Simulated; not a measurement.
# Calculated 85Rb nuclear quadrupole resonance for RbLiSO4

Cell: a structure deposited in the COD, its atoms then relaxed with PBE in this cell.

```cif
data_RbLiSO4
_symmetry_space_group_name_H-M 'P2_1/c'
_symmetry_Int_Tables_number 14
_cell_length_a 5.2880
_cell_length_b 8.7310
_cell_length_c 10.5220
_cell_angle_alpha 90.000
_cell_angle_beta 120.080
_cell_angle_gamma 90.000
loop_
_atom_site_label
_atom_site_type_symbol
_atom_site_symmetry_multiplicity
_atom_site_Wyckoff_symbol
_atom_site_fract_x
_atom_site_fract_y
_atom_site_fract_z
Rb Rb 4 e 0.4961 0.5059 0.2269
Li Li 4 e 0.1696 0.3196 0.4097
S S 4 e 0.8321 0.2085 0.0754
O13 O 4 e 0.8719 0.2511 0.9486
O17 O 4 e 0.5457 0.2709 0.0488
O21 O 4 e 0.8336 0.0390 0.0895
O25 O 4 e 0.0768 0.2749 0.2128
```

One atom of each set is listed.

Level of theory: DFT, r2SCAN, plane waves and PAW, scalar-relativistic, 500 eV cutoff, Γ-centred 5×3×3 k-points, Fermi–Dirac smearing 0.02 eV.

85Rb: I = 5/2, Q = 276.0 mb (year-2017 value). Static lattice, zero field.

(1) At which frequencies do the 85Rb NQR lines lie?

(2) And for 87Rb (I = 3/2, Q = 133.5 mb) on Rb?

Results:

(1) For I = 5/2 and η = 0 the lines are 3|C_Q|/20 and twice that; η pulls their ratio below 2. At large η the states mix, and weaker lines appear at sums of the main ones; lines under 5 % of the strongest are left out.

```json
{"site": "Rb", "atoms": "4", "V_zz (10²¹ V/m²)": "-2.60", "C_Q (MHz)": "-17.4", "η": "0.81", "line frequencies (MHz)": "4.03, 4.75, 8.77"}
```

(2) C_Q scales with Q to -8.41 MHz, with lines at 4.63 MHz.

The largest force is 0.7 eV/Å, so the atoms aren't at the calculated equilibrium and relaxing them would move these values. Without spin–orbit coupling (the program notes it for Rb) the gradients can shift by some per cent, and by up to a factor of two, as the program warns.

The run took 2.9 min of wall time (2.9 min of CPU time) and 1.8 GiB at its peak, on 1 thread of Arm Neoverse V2 (aarch64; 32 cores open to the job, memory cap 3.0 GiB, no GPU), a shared host with a load of 0.6 a core.
